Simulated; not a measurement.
Notes on GaSiTe₂

```
CELL_PARAMETERS angstrom
0.00251 -0.14058 6.67359
4.08990 -4.17651 3.42464
3.99989 4.08901 -3.42156
ATOMIC_POSITIONS crystal
Ga 0.72823 0.47778 0.48129
Ga 0.26505 0.50649 0.51758
Te 0.66666 0.50344 0.83245
Te 0.15872 0.17879 0.50676
Te 0.29375 0.50297 0.13368
Te 0.85039 0.79799 0.51223
Si 0.30850 0.96526 0.03527
Si 0.74959 0.98816 0.95775
```

Level: r2SCAN, no spin polarisation; 500 eV; 4×3×3 (shifted by 0, 0.5, 0.5 steps) mesh; gaussian occupations (width 0.1076 eV); the program, fixed geometry.

Describe some of the short contacts.

Ga–Te at 2.37 Å: least valence density 0.62 e/Å³ and ELF 0.61 there. Si–Te at 3.17 Å: least valence density 0.19 e/Å³ and ELF 0.51 there. Si–Si at 3.33 Å: least valence density 0.13 e/Å³ and ELF 0.46 there. Both are smooth PAW fields, read partly inside the augmentation spheres.

What does the stress say?

The pressure is 3.9 GPa (compression positive), so with the atoms held at these fractions the cell would first expand; the forces are large, so a full relaxation may end otherwise. The principal stresses 0.9, 3.8, 7.0 GPa differ, so its shape would change too.

What happens at the Fermi level?

It is a metal, with about 4.1 states/eV a cell as the mean within 0.25 eV of the Fermi level, mostly Si p (60 %) and Te p (18 %).

Give the Bader charges.

Bader charges in e: Ga +0.65, Si +0.27, Te -0.49 to -0.43. In the mean Ga gives up most and Te takes most.

Origin: a known structure type with other elements, at an estimated volume, so it need not be a known compound. Caveats: the k mesh is coarse if the cell is a metal; atoms or cell far from equilibrium.

Cost: the run behind this (8 atoms in its input) took 2.3 min on one thread (processor not recorded). The program was a development build.
